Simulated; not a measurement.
Cs$_{2}$OsF$_{6}$, a known structure type with other elements, at an estimated volume

```
F Cs Os
1.0
     5.90052    0.00000    0.00000
    -2.95026    5.11000    0.00000
     0.00000    0.00000    4.74035
F Cs Os
6 2 1
Direct
  0.16260 0.83740 0.22600
  0.16260 0.32520 0.22600
  0.67480 0.83740 0.22600
  0.83740 0.16260 0.77400
  0.32520 0.16260 0.77400
  0.83740 0.67480 0.77400
  0.33330 0.66670 0.70880
  0.66670 0.33330 0.29120
  0.00000 0.00000 0.00000
```

Level: PBE, no spin polarisation; 420 eV; 7×7×7 Γ-centred mesh; methfessel-paxton occupations (width 0.0787 eV); the program, fixed geometry.

(1) Which atom feels the largest force, and which way?

(2) What do density and ELF say about some of the short contacts?

(3) What does the stress say?

(4) Which element gives electrons and which takes them?

(5) Is there a gap?

(6) Is it stable against the elements?

Origin: a known structure type with other elements, at an estimated volume, so it need not be a known compound. Caveats: many states at the Fermi level without spin polarisation, so a magnetic state may lie lower; the Fermi level lies in a narrow band between gaps, which spin or distortion may split; correlation that this level lacks may open a gap in such a compound.

## Answers

(1) The largest is on F2 (and as large on other atoms): 0.62 eV/Å, components (0.00, -0.57, -0.25). It makes 9° with the line to a nearest neighbour, Os9 at 1.98 Å, pointing towards it.

(2) F–Os at 1.98 Å: least valence density 0.80 e/Å³ and ELF 0.18 there. Cs–F at 2.88 Å: least valence density 0.12 e/Å³ and ELF 0.05 there. Both are smooth PAW fields, read partly inside the augmentation spheres.

(3) The pressure is 7.2 GPa (compression positive), so with the atoms held at these fractions the cell would first expand.

(4) Bader charges in e: Cs +0.93, Os +2.12, F -0.66. In the mean Os gives up most and F takes most.

(5) It is a metal on this mesh, though the bands barely overlap, with about 12 states/eV a cell as the mean within 0.25 eV of the Fermi level, mostly Os d (72 %) and F p (27 %).

(6) -2.12 eV an atom against the elements' usual phases (free molecules for gases, crystals otherwise, with no correction for O₂ or N₂), so it is bound against them; other compounds may still compete. Relaxing would lower it.

Timing: the run behind this (9 atoms in its input) needed 77 s (wall time) on one thread (processor not recorded). The program was a development build.
